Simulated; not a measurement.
Computed with DFT PBE, scalar-relativistic, plane waves, PAW. Settings: cutoff 420 eV, Γ-centred meshes spaced at most about 0.3 Å⁻¹, and about 0.25 Å⁻¹ or finer for metals (2π included), Gaussian smearing. No spin polarisation.

All energies are static (0 K, no zero-point motion).

Two relaxed structures of CdIn₂O₂:

A.

```yaml
crystal:
  lattice:
    - [3.40623, 0.00000, 0.00000]
    - [-1.70311, 2.94988, 0.00000]
    - [0.00000, 0.00000, 21.07275]
  atoms:
    - { symbol: Cd, position: [0.00000, 0.00000, 0.00000] }
    - { symbol: Cd, position: [0.00000, 0.00000, 0.50000] }
    - { symbol: In, position: [0.66667, 0.33333, 0.18154] }
    - { symbol: In, position: [0.33333, 0.66667, 0.68154] }
    - { symbol: In, position: [0.66667, 0.33333, 0.31846] }
    - { symbol: In, position: [0.33333, 0.66667, 0.81846] }
    - { symbol: O, position: [0.33333, 0.66667, 0.14064] }
    - { symbol: O, position: [0.66667, 0.33333, 0.64065] }
    - { symbol: O, position: [0.33333, 0.66667, 0.35935] }
    - { symbol: O, position: [0.66667, 0.33333, 0.85935] }
```

B.

```yaml
crystal:
  lattice:
    - [3.64226, 0.00000, 0.00000]
    - [-1.82113, 3.15429, 0.00000]
    - [0.00000, 0.00000, 7.84131]
  atoms:
    - { symbol: Cd, position: [0.00000, 0.00000, 0.00000] }
    - { symbol: In, position: [0.66667, 0.33333, 0.68901] }
    - { symbol: In, position: [0.33333, 0.66667, 0.31099] }
    - { symbol: O, position: [0.66667, 0.33333, 0.38851] }
    - { symbol: O, position: [0.33333, 0.66667, 0.61149] }
```

Question: Which form is favoured at zero pressure, and by what margin per atom?

Answer: B is lower, by 42 meV/atom. A has space group P6_3/mmc (No. 194), 21.2 Å³/atom and no gap on its mesh; B has space group P-3m1 (No. 164), 18.0 Å³/atom and no gap. Counting O atoms around Cd and In (those within 1.25 times the shortest such distance or 1.15 times the sum of covalent radii, 1.27 where that leaves under three; the shortest distance is added where it exceeds 1.18 times the sum of covalent radii), A has Cd 6 from 3.6 Å, In 3 and B has Cd 6 from 3.7 Å, In 4. Both come from invented guesses.

No dispersion correction is applied, so the spacing and binding between layers, chains or molecules are poorly described (P6_3/mmc), and this can change margins and order among such cells. Cells relaxed within their symmetry can be saddle points.
